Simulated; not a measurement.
Method: DFT PBE, scalar-relativistic, plane waves, PAW. Settings: cutoff 420 eV, Γ-centred meshes spaced at most about 0.3 Å⁻¹, and about 0.25 Å⁻¹ or finer for metals (2π included), Gaussian smearing. No spin polarisation.

Each guess is relaxed in cell and atoms at zero pressure, on a coarse mesh first where it starts far from rest and then on a converged one. The steps can't lower the symmetry of the start, but it can rise. Energies are static (0 K, no zero-point motion).

Two unrelaxed guesses for Pd2PtS3:

A.

```xyz
6
Lattice="6.0566 0.0000 0.0000 -3.0283 5.2452 0.0000 0.0000 0.0000 3.5601" Properties=species:S:1:pos:R:3 pbc="T T T"
Pd    0.0000    3.4968    1.7801
Pd    3.0283    1.7484    1.7801
Pt    0.0000    0.0000    1.7801
S    -1.5142    2.6226    0.0000
S     3.0283    0.0000    0.0000
S     1.5142    2.6226    0.0000
```

B.

```xyz
6
Lattice="3.4218 0.0000 0.0000 0.0000 3.4218 0.0000 0.0000 0.0000 11.4384" Properties=species:S:1:pos:R:3 pbc="T T T"
Pd    1.7109    1.7109    9.6924
Pd    1.7109    1.7109    1.7460
Pt    1.7109    1.7109    5.7192
S     0.0000    0.0000    0.0000
S     0.0000    0.0000    8.1733
S     0.0000    0.0000    3.2651
```

Problem. Which guess leads to the lower structure, and by how much?

Solution. B ends lower, by 0.49 eV/atom. A: P6/mmm at 18.8 Å³/atom → P6/mmm at 18.8 Å³/atom; B: P4/mmm at 22.3 Å³/atom → P4/mmm at 15.1 Å³/atom. Counting S atoms around Pd and Pt (those within 1.25 times the shortest such distance or 1.15 times the sum of covalent radii; the shortest distance is added where it is long for a bond), the end of A has Pd 6, Pt 12 from 3.6 Å and the end of B has Pd 8, Pt 8. End of A. Conventional cell: a = 6.314 Å, c = 3.261 Å. Pd is surrounded by 6 S at 2.45 Å, 2 Pd at 3.26 Å, 3 Pd at 3.65 Å and 3 Pt at 3.65 Å; around Pt lie 2 Pt at 3.26 Å, 12 S at 3.55 Å and 6 Pd at 3.65 Å; around S lie 4 Pd at 2.45 Å, 6 S at 3.16–3.26 Å and 4 Pt at 3.55 Å. End of B. Conventional cell: a = 3.115 Å, c = 9.336 Å. Pd has 8 S at 2.69–2.72 Å, 5 Pd at 3.08–3.12 Å and 1 Pt at 3.13 Å; Pt is surrounded by 8 S at 2.69 Å, 4 Pt at 3.12 Å and 2 Pd at 3.13 Å; around S on a site of symmetry 4/mmm lie 8 Pd at 2.69 Å and 6 S at 3.12–3.13 Å; 1 more site not described.

Ends held by symmetry can be saddle points. Even the lowest of the cells shown lies +0.19 eV/atom against the elements. Spin–orbit coupling, which can matter for Pt, is left out. Some types were kept out of the candidates beforehand, so the set may lack a known form.
